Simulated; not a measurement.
Bulk crystal (PbI₂) after relaxation:

```cif
data_structure
_symmetry_space_group_name_H-M 'P 1'
_symmetry_Int_Tables_number 1
_cell_length_a 7.6149
_cell_length_b 7.6149
_cell_length_c 7.6149
_cell_angle_alpha 34.691
_cell_angle_beta 34.691
_cell_angle_gamma 34.691
_cell_volume 127.65
loop_
_atom_site_label
_atom_site_type_symbol
_atom_site_fract_x
_atom_site_fract_y
_atom_site_fract_z
_atom_site_occupancy
Pb1 Pb 0.00000 0.00000 0.00000 1
I1 I 0.24652 0.24652 0.24652 1
I2 I 0.75348 0.75348 0.75348 1
```

Miller indices refer to the conventional cell of R-3m (No. 166), a = 4.540 Å, b = 4.540 Å, c = 21.448 Å, α = 90.00°, β = 90.00°, γ = 120.00°. The bulk's gap is 2.19 eV.

The (001) slab of 6 planes, 10.9 Å thick with 15 Å of vacuum as cut; outer planes I (top) and I (bottom).

All numbers below come from DFT PBEsol, scalar-relativistic, plane waves, PAW. Settings: cutoff 420 eV, Γ-centred mesh 6×6×1 on the computed 6-atom cell, Gaussian smearing of 0.05 eV; no spin polarisation. A dipole correction removes the field between periodic images along c.

The cut is weakly bound, and this functional has no dispersion correction.

With the atoms at the bulk's places:

* Surface energy (mean of both faces): 0.02 J/m²
* Gap of the slab on the mesh: 2.38 eV

**Question.** What changes when all atoms relax?

**Answer.** The energy falls by 0.000 J/m² a face, and the largest move is 0.00 Å.

* Surface energy (mean of both faces): 0.02 J/m²
* Gap of the slab on the mesh: 2.38 eV

| plane (bottom to top) | atoms | spacing to next, bulk (Å) | relaxed (Å) | change (%) |
| --- | --- | --- | --- | --- |
| 1 | I | 1.862 | 1.862 | 0.0 |
| 2 | Pb | 1.862 | 1.862 | 0.0 |
| 3 | I | 3.425 | 3.425 | 0.0 |
| 4 | I | 1.862 | 1.862 | 0.0 |
| 5 | Pb | 1.862 | 1.862 | 0.0 |
| 6 | I |  |  |  |

Slabs this thin can still miss converged surface energies by a few hundredths of a J/m² and work functions by about a tenth of an eV.

Spin-orbit coupling is left out, which matters for the bands of heavy elements. The CdCl2 structure is a prototype's; whether PbI2 takes it wasn't checked.

γ = (E_slab − N·E_bulk)/2A = 0.037 eV / (2 × 17.85 Å²) = 1.0 meV/Å² = 0.02 J/m², with N = 6 atoms. The cut crosses no short bond: it runs through the gap between layers; without a dispersion correction the cost comes out too low.

Cutting PbI₂ between its layers leaves the surface almost indistinguishable from the bulk: no plane spacing changes on relaxation, and the surface energy is only 0.02 J/m². Each I–Pb–I layer stays whole, so every Pb keeps its iodine neighbours and no dangling bonds are left to drive rumpling or reconstruction. The unchanged 3.425 Å spacing between the layers is weaker evidence than the rigid Pb–I spacings, since the energy probably varies so little with layer separation that the residual forces are tiny.

The gap does respond, widening from 2.19 eV in the bulk to 2.38 eV in the slab. As relaxation leaves it unchanged, structural distortion is not the cause. The likely origin is confinement along the stacking direction: iodine p orbitals pointing out of the layers couple across the gap between them, and ending the stack removes part of the resulting band dispersion, though different k-point sampling may contribute. A single thickness does not establish how quickly the gap approaches its bulk value.

Wall-clock times, where recorded: PBEsol single point (2 runs, 3 to 6 atoms), 8.6 to 10 s each; PBEsol relaxation (6 atoms), 15 s; PBEsol cell relaxation (3 atoms), 46 s. They ran on 2 threads of Intel Xeon Platinum 8488C (Sapphire Rapids). Launch command: `dft run input.yaml --threads 2 --pin off --max-ram 4096MiB --backend cpu --events-out ev --progress --plain --runs-dir out`. This isn't a like-for-like benchmark. The hosts were shared with other jobs. The program was a development build.
